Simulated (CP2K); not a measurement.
The system is TiO.

```
CELL_PARAMETERS angstrom
3.00939 0.00000 0.00000
0.00000 3.00939 0.00000
0.00000 0.00000 3.68042
ATOMIC_POSITIONS crystal
Ti 0.00000 0.00000 0.00000
O 0.00000 0.00000 0.50000
```

The cell was built by a generator and needn't be a form met in nature.

Base run:

| Quantity | Value |
| --- | --- |
| Program | CP2K 2026.2 |
| Functional | optB88-vdW |
| Potentials or basis | POTENTIAL_UZH Ti GTH-PBE-q12, O GTH-PBE-q6; TZVP-MOLOPT-PBE-GTH basis |
| Density cutoff | 11565 eV |
| k mesh | 9 × 9 × 7 |
| Occupations | fermi-dirac, width 0.05 eV |
| Spin | no spin polarisation |

Its results: band gap on the k mesh none (metal or under the smearing width); pressure -0.1 GPa.

Q: After a change of settings the same cell gave: band gap on the k mesh none (metal or under the smearing width); pressure 0.7 GPa. Which change was it?
A. functional from optB88-vdW to PBE
B. functional from optB88-vdW to vdW-DF2
C. functional from optB88-vdW to TASK
D. functional from optB88-vdW to LDA

A: A.

Caveats: the basis of atomic orbitals isn't converged, which shifts pressures, moduli and gaps; semilocal functionals often make such compounds metallic where correlation or magnetic order opens a gap, which also shifts bond lengths; the potentials were made for another functional, which shifts forces and pressure (some runs).

Not every run made on this cell is shown here.

Cost: 7 timed runs behind this (inputs of 2 atoms) needed 25 to 64 s of wall time each (median 28 s), on one thread of AMD EPYC 9R45 (Zen 5). Launch command: `OMP_NUM_THREADS=1 cp2k.psmp -i tio_charges.inp -o tio_charges.out`. The hosts were shared, so the times are rough.
